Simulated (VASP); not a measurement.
# CdTe: ion-clamped dielectric tensor

CdTe, F-43m (no. 216), 2 atoms in the cell. PBEsol, ion-clamped dielectric tensor and Born charges; PAW potentials Te, Cd (PBE set).

Geometry: relaxed with this functional.

## Input

INCAR:
```
SYSTEM = CdTe
  PREC = Accurate
  ENCUT = 440
  EDIFF = 1E-8
  ISMEAR = 0
  SIGMA = 0.02
  LREAL = .FALSE.
  LASPH = .TRUE.
  ALGO = Normal
  NELM = 120
  LWAVE = .FALSE.
  LCHARG = .FALSE.
  GGA = PS
  LEPSILON = .TRUE.
  KPAR = 2
```

KPOINTS:
```
Automatic mesh
0
Gamma
  16 16 16
  0 0 0
```

POSCAR:
```
CdTe
1.0
    0.0000000000      3.2489395751      3.2489395751
    3.2489395751      0.0000000000      3.2489395751
    3.2489395751      3.2489395751      0.0000000000
Te Cd
1 1
Direct
    0.7500000000      0.7500000000      0.7500000000
    0.0000000000      0.0000000000      0.0000000000
```

Commands:
```
cat potpaw_PBE.64/Te/POTCAR potpaw_PBE.64/Cd/POTCAR > POTCAR
mpirun -np 2 vasp_std > vasp.out
```

## Result

- Ion-clamped dielectric constant, mean: 9.25
- Refractive index at zero frequency, mean: 3.04

Ion-clamped dielectric tensor:

|  | x | y | z |
|---|---|---|---|
| x | 9.25 | 0.00 | 0.00 |
| y | 0.00 | 9.25 | 0.00 |
| z | 0.00 | 0.00 | 9.25 |

Born effective charges (e):

| atom | xx | yy | zz | largest off-diagonal |
|---|---|---|---|---|
| Te1 | -2.20 | -2.20 | -2.20 | 0.00 |
| Cd2 | 2.20 | 2.20 | 2.20 | 0.00 |

Limits: this functional's small gap, on a mesh that holds the zone centre, inflates the dielectric response, so the values lie over the material's own; there is no spin-orbit coupling, which changes the gap and with it the response; the cell was relaxed beforehand at a higher cutoff and on a dense mesh; whether these settings would do for relaxing it wasn't tried.

VASP 6.6.1 took 370 s on 2 cores (Intel Xeon 6975P-C (Granite Rapids)), a shared host.
